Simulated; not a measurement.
An input:

```yaml
crystal:
  lattice:
    - [2.2295160349, 0.0, 0.0]
    - [-1.1147580175, 1.9308175243, 0.0]
    - [0.0, 0.0, 3.5083258361]
  atoms:
    - { symbol: Be, position: [0.3333333333, 0.6666666667, 0.25] }
    - { symbol: Be, position: [0.6666666667, 0.3333333333, 0.75] }
hamiltonian:
  xc: lda
  pseudopotentials:
    kind: paw
    paw:
      Be: "pseudopotentials/Be.paw"
basis:
  ecutwfc: 150
  fft_grid_basis: typed
kpoints:
  mp_grid: { grid: [16, 16, 9], shift: [0, 0, 0] }
magnetization:
  spin_polarized: false
scf:
  occupations: { method: fermi_dirac, width: 0.1 }
  lower_state_search: "off"
output:
  stress: true
```

Terminal output

```
Warning: basis.ecutwfc = 150 eV is below the records' recommended 420 eV, and the density's cutoff is lower with it unless basis.ecutrho_ratio is high enough to keep the records' density cutoff: compare with a run at a higher cutoff
Warning: the record states the generating functional pbe (its physics header spells it `PBE`), which answers neither for hamiltonian.xc's functional nor for the lda family's — results may be inconsistent (PPs are generated against a specific XC)
Engine: dft, aarch64-unknown-linux-gnu
Pseudopotentials: kind: paw
Pseudopotential: Be, paw, valence charge 2, recommended cutoff 420 eV (normal) 
Functional definition: SPW92
  exchange = slater_x
  correlation = pw_c
Crystal: 2 atoms, lattice volume = 15.103 Å³
Basis set: ecut = 150 eV, 55 PW (Γ)
Bands: 6, of which v1, the nominal top of the filled ones, is band 2 counted from 1 (1 counted from 0)
Symmetry: 24 space group operations
Space group: P63/mmc (ITA 194), of the structure as read, at distance tolerance 2.5e-5 Å
k-points: 150 of 2304
Non-local potential: Be, projectors of the file, l = 0: 2, l = 1: 2, l = 2: 1
PAW form: soft (Blöchl's): semilocal exchange-correlation on the pseudo side does not see the compensation charge
PAW frozen core: Be, regenerated for the run's functional, and the local potential with it (the file was generated under x = pbe(κ = 0.804, μ = 0.2195149727645171), c = pbe(β = 0.06672455060314922))
PAW one-centre angular grid: Be, 110 points (default); XC on 64 Gauss nodes
Initial density: superposition of atomic densities (neutral atoms: chi_scale 0, normalization atom), corrected by the library's trained network
Initial wavefunctions: pseudopotential atomic-orbital guess
Functional: x = slater, c = lda
SCF iter   1: F=—  HF=-176.051597 eV  |F-HF|=—  |Δ(HF+E_count)|=         —  Δρ=4.86e-3  dr2=1.04e-3  ethr=1.77e-3  ⟨swp⟩=4.2  Hψ=7120  notcnv=0
SCF iter   2: F=—  HF=-176.051669 eV  |F-HF|=—  |Δ(HF+E_count)|=   7.17e-5  Δρ=2.42e-3  dr2=2.44e-4  ethr=2.60e-5  ⟨swp⟩=1.0  Hψ=2100  notcnv=0
SCF iter   3: F=—  HF=-176.051726 eV  |F-HF|=—  |Δ(HF+E_count)|=   5.69e-5  Δρ=6.33e-5  dr2=2.36e-7  ethr=6.09e-6  ⟨swp⟩=1.6  Hψ=1037  notcnv=0
SCF iter   4: F=—  HF=-176.051726 eV  |F-HF|=—  |Δ(HF+E_count)|=   1.72e-8  Δρ=2.39e-6  dr2=4.56e-10  ethr=5.90e-9  ⟨swp⟩=1.7  Hψ=1048  notcnv=0
iter 5 did not close the SCF: its close was put off for the readings that it lacked (scf_convergence_deferred on its scf_iter line)
SCF iter   5: F=-176.051726 eV  HF=-176.051726 eV  |F-HF|=1.08e-12  |Δ(HF+E_count)|=  6.07e-11  Δρ=2.97e-7  dr2=6.18e-12  ethr=1.14e-11  ⟨swp⟩=1.2  Hψ=938  notcnv=0
SCF iter   6: F=-176.051726 eV  HF=-176.051726 eV  |F-HF|=0.00e0  |Δ(HF+E_count)|=  1.34e-12  Δρ=8.81e-9  dr2=4.30e-15  ethr=1.00e-12  ⟨swp⟩=1.0  Hψ=2250  notcnv=0
SCF 1 converged in 6 iterations: F = -176.051726 eV  dr2 = 4.30e-15
SCF converged after 6 iterations
Free energy (F): -176.051726 eV
Harris-Foulkes:  -176.051726 eV  (|F-HF|=0.00e0)
Internal energy: -176.048541 eV  (E = F + TS)
E sigma→0 (E₀):  -176.050133 eV
Entropy (-TS):   -0.003185 eV (-1.593 meV/atom)
Fermi energy:    8.385417 eV
--- Per-component energies (eV) ---
  E_band       = 13.255226
  E_kinetic    = 43.420979
  E_local      = 5.860888  (includes V_loc(G=0)·N_el)
  E_nonlocal   = 9.480298
  E_hartree    = 0.094899
  E_xc         = -39.936373
  E_vxc        = -42.581030  (∫ρ·V_xc dr)
  E_paw        = -110.253832  (= ΣΔE_a)
  E_vpaw       = -3.115734  (= ΣTr[D̂ρ^β])
  E_aug_tail   = 0.000027  (compensation charges beyond the density's cutoff)
  E_ewald      = -84.776000
  E_core_change = 0.060574  (= ΣΔE_core)
  E_smearing   = -0.003185  (= −TS)
  E_closure    = 0.000000  (closes the sum)
  Σ components = -176.051726   (vs F -176.051726, Δ=0.00e0)
--- Stress (GPa, compression-positive) ---
        2.144921      -0.000000       0.000000
       -0.000000       2.144921       0.000000
        0.000000       0.000000       3.722281
  P = ⅓ Tr σ = 2.6707 GPa (26.707 kbar)
```

Command:

```sh
dft run input.yaml --threads 2 --pin off --max-ram 5120MiB --backend cpu --events-out ev --progress --plain --runs-dir out
```

On 2 threads of Arm Neoverse V1 (shared host) this took about 0.4 s of wall time and 0.66 s of CPU time, with 0.23 GiB at the peak.
